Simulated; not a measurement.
**Notes on VH$_{2}$**

```yaml
crystal:
  lattice:
    - [0.04735, 2.17463, 2.08082]
    - [2.23658, 0.01008, 2.11809]
    - [2.24375, 2.21907, 0.00291]
  atoms:
    - { symbol: V, position: [0.96426, 0.98138, 0.03407] }
    - { symbol: H, position: [0.27832, 0.23944, 0.29636] }
    - { symbol: H, position: [0.76318, 0.73216, 0.75549] }
```

Level: PBE, spin-orbit coupling; 420 eV; 7×7×7 (shifted by 0.5, 0.5, 0.5 steps) mesh; fermi-dirac occupations (width 0.0578 eV); the program, fixed geometry.

The state carries no moments; the state need not be the lowest.

(1) Which element gives electrons and which takes them?

(2) What is the formation energy?

(3) Is the cell too large or too small?

(4) What happens at the Fermi level?

(5) Where is the largest force?

Origin: a strained cell with displaced atoms, so it need not be a known compound. Caveats: the k mesh is coarse if the cell is a metal; the SCF threshold is loose for a stress.

Answers

(1) Bader charges in e: V +1.20, H -0.60. In the mean V gives up most and H takes most.

(2) -0.13 eV an atom against the elements' usual phases (free molecules for gases, crystals otherwise, with no correction for O₂ or N₂), so it is bound against them; other compounds may still compete. Relaxing would lower it.

(3) The pressure is -10.4 GPa (compression positive), so with the atoms held at these fractions the cell would first shrink; the forces are large, so a full relaxation may end otherwise. The principal stresses -16.6, -11.9, -2.7 GPa differ, so its shape would change too.

(4) It is a metal, with about 1.7 states/eV a cell as the mean within 0.25 eV of the Fermi level, mostly V d (98 %).

(5) The largest is on V1: 1.27 eV/Å, components (-0.49, 0.73, 0.92). It makes 160° with the line to a nearest neighbour, H2 at 1.70 Å, pointing away from it.

Time and hardware: the run behind this (3 atoms in its input) took 87 s (wall time) on 2 threads of Arm Neoverse V2, with a peak memory of 0.64 GiB. The command was `dft run input.yaml --threads 2 --pin off --max-ram 5120MiB --backend cpu --events-out ev --progress --plain --runs-dir out`. The host was shared, so the time is rough. The program was a development build.
